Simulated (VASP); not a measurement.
Wanted: the native input for a VASP 6.6.1 run.

- Task: single point
- Functional: PBE
- Dispersion: D3(BJ)
- Potentials or basis: VASP PAW PBE potentials, release 64 (Ga_d, Sb, H)
- Cutoff: 520 eV
- k mesh: 9 × 9 × 1
- Occupations: gaussian, width 0.02 eV
- Spin: no spin polarisation
- Dipole correction: yes
- Further INCAR settings: ALGO = Fast; EDIFF = 1e-07; NBANDS = 18

The structure of GaSbH2 lies in POSCAR:

```
GaSbH2
1.0
    4.2828576600      0.0000000000      0.0000000000
   -2.1414288300      3.7090635344      0.0000000000
    0.0000000000      0.0000000000     32.0000000000
Ga Sb H
1 1 2
Direct
    0.3333333333      0.6666666667      0.5133790878
    0.6666666667      0.3333333333      0.4862566666
    0.3333333333      0.6666666667      0.5621722960
    0.6666666667      0.3333333333      0.4328794495
```

The cell was built by a generator and needn't be a form met in nature.

The cell isn't the ideal one: biaxial strain -0.020, atoms relaxed.

One way to write it, as run:

INCAR

```
ALGO     = Fast           # electronic algorithm
DIPOL    = 0.5 0.5 0.499
EDIFF    = 1E-7           # SCF threshold, eV
ENCUT    = 520            # plane-wave cutoff, eV
GGA      = PE             # functional
IDIPOL   = 3            
ISIF     = 2              # what is computed and relaxed
ISMEAR   = 0              # smearing method
IVDW     = 12             # dispersion correction
LASPH    = T              # aspherical terms in the spheres
LCHARG   = F              # write CHGCAR
LDIPOL   = T            
LREAL    = F              # projectors in reciprocal space
LWAVE    = F              # write WAVECAR
NBANDS   = 18             # bands
NELM     = 100            # most SCF steps
PREC     = Accurate       # precision mode
SIGMA    = 0.02           # smearing width, eV
```

KPOINTS

```
k-points
0
Gamma
  9 9 1
```

Potentials or basis: VASP PAW PBE potentials, release 64 (Ga_d, Sb, H).

Run with:

```sh
$ cat potpaw_PBE.64/Ga_d/POTCAR potpaw_PBE.64/Sb/POTCAR potpaw_PBE.64/H/POTCAR > POTCAR
$ mpirun -np 1 vasp_std > vasp.out
```

Results of the run:

- Largest force: 0.101 eV/Å
- Band gap on the k mesh: 1.49 eV, direct
- Dispersion energy per atom: -0.096 eV

Caveat: spin-orbit coupling is left out, which moves the levels of the heavy elements.

Run time: 4.7 min on 1 thread of AMD EPYC 7R43 64-Core Processor (Zen 3), with other jobs on the host, peak memory 0.59 GiB.
